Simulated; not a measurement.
Rb₂O built on the antifluorite prototype (r2SCAN geometry), in the program:

```yaml
crystal:
  lattice:
    - [0.00000, 3.37467, 3.37467]
    - [3.37467, 0.00000, 3.37467]
    - [3.37467, 3.37467, 0.00000]
  atoms:
    - { symbol: O, position: [0.00000, 0.00000, 0.00000] }
    - { symbol: Rb, position: [0.25000, 0.25000, 0.25000] }
    - { symbol: Rb, position: [0.75000, 0.75000, 0.75000] }
```

G0W0@PBE with 289 empty bands, a screening cutoff of 140 eV and a 4×4×4 mesh (PAW, contour deformation) gives 2.461 eV over the mesh points, from a PBE gap of 1.487 eV; it sums over 301 bands with 283 plane waves in the screening and a wave cutoff of 420 eV. G0W0 values are finite-basis, finite-mesh values. (Simulation; spin polarisation is off.)

Question: Another run gave a Kohn-Sham gap of 1.487 eV and a G0W0 gap of 2.416 eV, summing over 301 bands with 283 plane waves in the screening and a wave cutoff of 420 eV. What was changed?

Answer: Frequency model Godby-Needs pole. Only the quasiparticle gap differs.

Question: Estimate the gap with potentials of the kind norm-conserving, with them a wave cutoff of 1240 eV.

Answer: 2.474 eV (+0.013 eV), from a Kohn-Sham gap of 1.487 eV.

Timing: 3 timed runs behind this (inputs of 3 atoms) took 19 to 44 s of wall time each, on 2 threads of AMD EPYC 9R45 (Zen 5). Launch command: `dft run input.yaml --threads 2 --pin off --max-ram 3686MiB --backend cpu --events-out ev --progress --plain --runs-dir out`. The hosts were shared, and the program was a development build.
